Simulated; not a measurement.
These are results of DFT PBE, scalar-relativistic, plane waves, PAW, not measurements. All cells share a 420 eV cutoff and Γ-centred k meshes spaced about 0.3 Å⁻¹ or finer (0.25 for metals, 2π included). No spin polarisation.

This relaxed Ru2Pt cell comes from a structure search over trial cells.

```cif
data_structure
_symmetry_space_group_name_H-M 'I4/mmm'
_symmetry_Int_Tables_number 139
_cell_length_a 2.7223
_cell_length_b 2.7223
_cell_length_c 11.6603
_cell_angle_alpha 90.000
_cell_angle_beta 90.000
_cell_angle_gamma 90.000
_cell_volume 86.41
loop_
_atom_site_label
_atom_site_type_symbol
_atom_site_symmetry_multiplicity
_atom_site_Wyckoff_symbol
_atom_site_fract_x
_atom_site_fract_y
_atom_site_fract_z
_atom_site_occupancy
Ru1 Ru 4 e 0.00000 0.00000 0.32504 1
Pt1 Pt 2 a 0.00000 0.00000 0.00000 1
```

**Question.** Is this structure dynamically stable?

**Answer.** As far as tested, yes. The phonons at Γ show no imaginary mode. (Phonon run: 20×20×20 k mesh, Gaussian smearing of 0.10 eV.) After random moves of the atoms it relaxes back. Other q points weren't tested. The optical modes at Γ run from 113 to 258 cm⁻¹. Ru has 8 Ru at 2.60–2.72 Å and 4 Pt at 2.80 Å; around Pt lie 4 Pt at 2.72 Å and 8 Ru at 2.80 Å.

These runs have no spin–orbit coupling, which can matter for Pt. Phonons of metals hang on the k mesh and the smearing.

Wall-clock times, where recorded: PBE cell relaxation (3 atoms), 39 s on one thread; PBE phonon run, 4 min on 3 threads. They ran on AMD EPYC 9R45 (Zen 5). Launch command of the longer: `dft run input.yaml --threads 3 --pin off --max-ram 7680MiB --backend cpu --events-out ev --progress --plain --runs-dir out`. This isn't a like-for-like benchmark. The hosts were shared, so the times are rough. The program was a development build.
